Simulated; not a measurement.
Hf2CS2 (MXene monolayer) was relaxed with 4 functionals in a plane-wave code, cell and atoms free, the symmetry of the start kept (meshes: PBE 12×12×1, r2SCAN 12×12×1, PBEsol 12×12×1, LDA 12×12×1). Values at 0 K without nuclear motion; spin polarisation is off, and the phase may be a hypothetical one.

The PBEsol result:
```cif
data_structure
_symmetry_space_group_name_H-M 'P 1'
_symmetry_Int_Tables_number 1
_cell_length_a 3.3927
_cell_length_b 3.3927
_cell_length_c 35.3096
_cell_angle_alpha 90.000
_cell_angle_beta 90.000
_cell_angle_gamma 120.000
_cell_volume 351.98
loop_
_atom_site_label
_atom_site_type_symbol
_atom_site_fract_x
_atom_site_fract_y
_atom_site_fract_z
_atom_site_occupancy
C1 C 0.00000 0.00000 0.28321 1
Hf1 Hf 0.33333 0.66667 0.32031 1
Hf2 Hf 0.66667 0.33333 0.24611 1
S1 S 0.66667 0.33333 0.36430 1
S2 S 0.33333 0.66667 0.20212 1
```
Two periodic directions, a and b.

The sheet's in-plane cell has a = 3.393 Å, b = 3.393 Å (γ = 120.0°), and its outermost atoms lie 5.73 Å apart along the normal. C has 6 Hf at 2.36 Å; Hf has 3 C at 2.36 Å and 3 S at 2.50 Å; S has 3 Hf at 2.50 Å.

Task: How does the cell change with r2SCAN?

Result: a = 3.447 Å; the area differs by +3.2 % from PBEsol's. Around C lie 6 Hf at 2.39 Å; around Hf lie 3 C at 2.39 Å and 3 S at 2.51 Å; around S lie 3 Hf at 2.51 Å.

Task: What lattice does PBE give?

Result: a = 3.439 Å; the area differs by +2.7 % from PBEsol's. C is surrounded by 6 Hf at 2.39 Å; Hf is surrounded by 3 C at 2.39 Å and 3 S at 2.52 Å; S is surrounded by 3 Hf at 2.52 Å.

Task: Held at the r2SCAN cell, what mean stress do LDA and PBE find, and does its sign point to their own minimum?

Result: Not in every case. LDA -6.73 N/m, and its relaxed area is -4.8 % from r2SCAN's; PBE +0.31 N/m, and its relaxed area is -0.5 % from r2SCAN's. Compression counts positive, so a positive stress asks for a larger cell. For PBE the signs differ: the stress is read with the atoms held, and they move too when that functional relaxes the cell.

The cell is metallic with PBE, r2SCAN, PBEsol, LDA, and these meshes limit the relaxed cells of a metal.

Wall times with 5 atoms in the input: LDA single point, 6.7 s; PBE band structure, 8.7 s; PBEsol relaxation, 35 s; LDA relaxation, 40 s; PBE relaxation, 51 s; r2SCAN relaxation, 74 s. They ran on 4 threads of Intel Xeon at 2.8 GHz (Skylake/Cascade Lake). Launch command: `dft run input.yaml --threads 4 --pin off --max-ram 5529MiB --backend cpu --events-out ev --progress --plain --runs-dir out`. This isn't a like-for-like benchmark. The hosts were shared with other jobs. The program was a development build.
